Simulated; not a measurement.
# Mg2SO (ordering on zincblende) under strain

An ordered 4-atom cell of Mg2SO on the zincblende lattice (R3m), relaxed with r2SCAN in a PAW code. The symmetry is R3m (No. 160, trigonal); conventional cell a = 3.594 Å, c = 18.089 Å, 16.86 Å³ an atom. Around O lie 4 Mg at 1.96–2.15 Å; around S lie 4 Mg at 2.34–2.43 Å; around Mg lie 3 O at 2.15 Å and 1 S at 2.43 Å; around Mg lie 1 O at 1.96 Å and 3 S at 2.34 Å.

The axes x, y and z are those of this cell:
```yaml
crystal:
  lattice:
    - [1.79712, 1.03757, 6.02967]
    - [-1.79712, 1.03757, 6.02967]
    - [0.00000, -2.07514, 6.02967]
  atoms:
    - { symbol: O, position: [0.00111, 0.00111, 0.00111] }
    - { symbol: S, position: [0.50261, 0.50261, 0.50261] }
    - { symbol: Mg, position: [0.63672, 0.63672, 0.63672] }
    - { symbol: Mg, position: [0.10956, 0.10956, 0.10956] }
```

Unstrained: The PBE gap is direct at Γ: 1.314 eV. r2SCAN gives a direct gap of 1.853 eV at Γ. With HSE06 the gap is 2.358 eV and direct, at Γ. Meshes: PBE 8×8×8, r2SCAN 8×8×8, HSE06 6×6×6. Strains are changes of length per length. After each strain the atoms were relaxed again with r2SCAN within the symmetry that the strain leaves, so tilts or polar shifts that break it weren't tested; points keep the names that they have in the unstrained zone. No spin polarisation and no zero-point or thermal motion; the cell was built from a prototype and may be hypothetical.

Changes of the least gap in eV (an overlap counts as a negative gap):

| strain | volume change (%) | space group | PBE | r2SCAN | HSE06 | energy rise, r2SCAN (meV/atom) |
| --- | --- | --- | --- | --- | --- | --- |
| isotropic +0.31 % on every length | +0.9 | R3m | -0.010 | -0.012 | -0.013 | 0.3 |
| uniaxial +4.7 % along z | +4.7 | R3m | -0.463 | -0.492 | – | 19.2 |

Isotropic +0.31 % on every length. HSE06: the gap goes from 2.358 to 2.345 eV (-0.013 eV). Stress change with r2SCAN, compression positive: xx -0.67, yy -0.67, zz -0.81 GPa. For HSE06, dE_g/d ln V = -1.4 eV over this step.

Uniaxial +4.7 % along z, other directions held. r2SCAN: the gap goes from 1.853 to 1.361 eV (-0.492 eV). Stress change with r2SCAN, compression positive: xx -1.74, yy -1.74, zz -7.59 GPa.

Wall times with 4 atoms in the input: PBE single point (2 runs), 4.8 s each on 4 threads; PBE band structure, 5.7 s on 2 threads; r2SCAN single point (3 runs), 10 to 11 s each on 2 to 4 threads; PBE relaxation, 25 s on 2 threads; r2SCAN relaxation, 37 s on 2 threads; HSE06 single point (2 runs), 2.1 to 2.4 min each on 2 to 4 threads. They ran on Arm Neoverse N1 or Arm Neoverse V2. Launch command of the longest: `dft run input.yaml --threads 4 --pin off --max-ram 3686MiB --backend cpu --events-out ev --progress --plain --runs-dir out`. The times give a sense of scale, and aren't a controlled comparison. The hosts were shared, so the times are rough. The program was a development build.
